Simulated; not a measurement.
**TePb: a single-point run**

Aim: a sound single-point run of TePb. The structure is shown as the input types it.

Method: DFT, PBEsol, all-electron LAPW, scalar-relativistic.

### 1 Starting point

It takes space group Pm-3m (No. 221, cubic). Conventional cell: a = 4.002 Å, b = 4.002 Å, c = 4.002 Å, α = 90.00°, β = 90.00°, γ = 90.00°. Around Te (site symmetry m-3m) lie 8 Pb at 3.47 Å. Pb (site symmetry m-3m) has 8 Te at 3.47 Å as nearest neighbours.

Coordinates:

```
Te Pb
1.0
     4.00229    0.00000    0.00000
     0.00000    4.00229    0.00000
     0.00000    0.00000    4.00229
Te Pb
1 1
Direct
  0.50000 0.50000 0.50000
  0.00000 0.00000 0.00000
```

### 2 Running it

input.yaml reads:

```yaml
crystal:
  lattice:
    - [4.002287, 0.0, 0.0]
    - [0.0, 4.002287, 0.0]
    - [0.0, 0.0, 4.002287]
  atoms:
    - { symbol: Te, position: [0.5, 0.5, 0.5] }
    - { symbol: Pb, position: [0.0, 0.0, 0.0] }
kpoints:
  mp_grid: { grid: [9, 8, 10] }
  band_path:
    path:
      - [0.0, 0.0, 0.0]
      - [0.0, 0.5, 0.0]
      - [0.5, 0.5, 0.0]
      - [0.0, 0.0, 0.0]
      - [0.5, 0.5, 0.5]
      - [0.0, 0.5, 0.0]
      - [0.5, 0.5, 0.5]
      - [0.5, 0.5, 0.0]
    npoints: 14
scf:
  occupations: { method: fermi_dirac, width: 0.05 }
  max_iter: 100
hamiltonian:
  xc: pbesol
  pseudopotentials: { kind: all_electron, lapw: { basis_error: 0.001 } }
output:
  forces: true
  stress: true
  eigenvalues: true
  populations: true
```

Command:

```console
$ dft run input.yaml --threads 1 --pin off --max-ram 2048MiB --backend cpu --events-out ev --progress --plain --runs-dir out
```

**Question.** How will this run end, and is anything wrong with its input?

The program finished normally, with warnings (symmetry narrowed by mesh). Its log warns: «crystal.symmetry: narrowed to the stabiliser of the k-point mesh — unitary ops 48 → 8; excluded 40 operations that carry a point of the 9×8×10 mesh (shift [0, 0 ...»

The suspect setting: kpoints.mp_grid.grid is [9, 8, 10]. The mesh doesn't respect the lattice's symmetry: fewer operations survive, and spurious anisotropy appears.

The test: set kpoints.mp_grid.grid to [9, 9, 9].

Run times: of two timed runs behind this (inputs of 2 atoms), the shorter took 13 s of wall time and the longer 33 s, on one thread of Intel Xeon Platinum 8488C (Sapphire Rapids). The hosts were shared, and the program was a development build.
